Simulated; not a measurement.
# WO2, rutile type: one geometry, two states

An SCF can end in more than one state. Here WO2, rutile type, a borrowed structure type, volume estimated, is run from each state found earlier: which lies lowest, and what else changes?

All numbers below are computed with an electronic-structure code (DFT, PBE, with U_eff = 1.83 eV on W d, plane waves, PAW).

**1. The cell**

The structure is tetragonal, space group P4_2/mnm (No. 136). Conventional cell: a = 4.649 Å, b = 4.649 Å, c = 3.056 Å, α = 90.00°, β = 90.00°, γ = 90.00°. Around W (site symmetry mmm) lie 6 O at 2.00 Å. Around O (site symmetry m2m) lie 3 W at 2.00 Å.

In its conventional cell, by symmetry (the run takes the cell typed in the input):

```cif
data_structure
_symmetry_space_group_name_H-M 'P4_2/mnm'
_symmetry_Int_Tables_number 136
_cell_length_a 4.6493
_cell_length_b 4.6493
_cell_length_c 3.0562
_cell_angle_alpha 90.000
_cell_angle_beta 90.000
_cell_angle_gamma 90.000
_cell_volume 66.06
loop_
_atom_site_label
_atom_site_type_symbol
_atom_site_symmetry_multiplicity
_atom_site_Wyckoff_symbol
_atom_site_fract_x
_atom_site_fract_y
_atom_site_fract_z
_atom_site_occupancy
W1 W 2 a 0.00000 0.00000 0.00000 1
O1 O 4 f 0.30400 0.30400 0.00000 1
```

The states: A, W1 down, W2 down (collinear spin); B, W1 up, W2 down (collinear spin). Each run reads its own saved solution as saved_state.

**2. State A: the run**

The input, input.yaml:

```yaml
crystal:
  lattice:
    - [4.64931411, 0.0, 0.0]
    - [0.0, 4.64931411, 0.0]
    - [0.0, 0.0, 3.05623442]
  atoms:
    - { symbol: W, position: [0.0, 0.0, 0.0], spin: 2.0 }
    - { symbol: W, position: [0.5, 0.5, 0.5], spin: -2.0 }
    - { symbol: O, position: [0.304, 0.304, 0.0] }
    - { symbol: O, position: [0.696, 0.696, 0.0] }
    - { symbol: O, position: [0.804, 0.196, 0.5] }
    - { symbol: O, position: [0.196, 0.804, 0.5] }
  symmetry: { detect: false, time_reversal: true }
kpoints:
  mp_grid: { grid: [5, 5, 8], shift: [0, 0, 0] }
  band_path:
    path:
      - [0.0, 0.0, 0.0]
      - [0.0, 0.5, 0.0]
      - [0.5, 0.5, 0.0]
      - [0.0, 0.0, 0.0]
      - [0.0, 0.0, 0.5]
      - [0.0, 0.5, 0.5]
      - [0.5, 0.5, 0.5]
      - [0.0, 0.0, 0.5]
      - [0.0, 0.5, 0.0]
      - [0.0, 0.5, 0.5]
      - [0.5, 0.5, 0.0]
    npoints: 6
magnetization:
  spin_polarized: true
scf:
  occupations: { method: fermi_dirac, width: 0.0564 }
  lower_state_search: "off"
  max_iter: 200
hamiltonian:
  pseudopotentials: { kind: paw }
  xc: pbe
  hubbard:
    projectors: all-electron-ortho-atomic
    sites: [{ species: W, l: d, u_eff: 1.83 }]
basis:
  ecutwfc: 420
  fft_grid_basis: typed
output:
  forces: true
  stress: true
  eigenvalues: true
  bader: true
  populations: true
  elf: true
  write_potential: true
  volumetric_format: npy
  dos:
    e_range: [-12, 8]
    de: 0.05
    projected: { site_lists: { O: [O], W: [W] } }
checkpoint:
  read: saved_state
```

**4. State B: the run**

Edit input.yaml of step 2 so:

```diff
@@ -15,16 +15,2 @@
   mp_grid: { grid: [5, 5, 8], shift: [0, 0, 0] }
-  band_path:
-    path:
-      - [0.0, 0.0, 0.0]
-      - [0.0, 0.5, 0.0]
-      - [0.5, 0.5, 0.0]
-      - [0.0, 0.0, 0.0]
-      - [0.0, 0.0, 0.5]
-      - [0.0, 0.5, 0.5]
-      - [0.5, 0.5, 0.5]
-      - [0.0, 0.0, 0.5]
-      - [0.0, 0.5, 0.0]
-      - [0.0, 0.5, 0.5]
-      - [0.5, 0.5, 0.0]
-    npoints: 6
 magnetization:
```

(Steps that only read results are left out.)

Before running it: what results should come out? Wanted: for each run, free energy; largest site moment; size of the net moment; gap; pressure; largest force.

The runs gave:

```csv
state,free energy (meV/atom),largest site moment (μB),size of the net moment (μB/cell),gap (eV),pressure (GPa),largest force (eV/Å),SCF cycles
A,0.0,0.98,4.00,half-metal,24.1,0.62,11
B,51.6,0.71,0.00,metal,21.1,0.79,13
```

What this shows: State A lies lowest, 51.6 meV per atom under state B. They differ in kind: A is a half-metal, B is a metal. Spin-orbit coupling, left out here, can change that for 5d elements. At the same volume their pressures differ by 3.0 GPa. Every run converged, so convergence alone does not show that a state is the lowest.

Of two timed runs behind this (inputs of 6 atoms), the shorter took 2.1 min of wall time and the longer 2.4 min, on one thread (processor not recorded). The program was a development build.
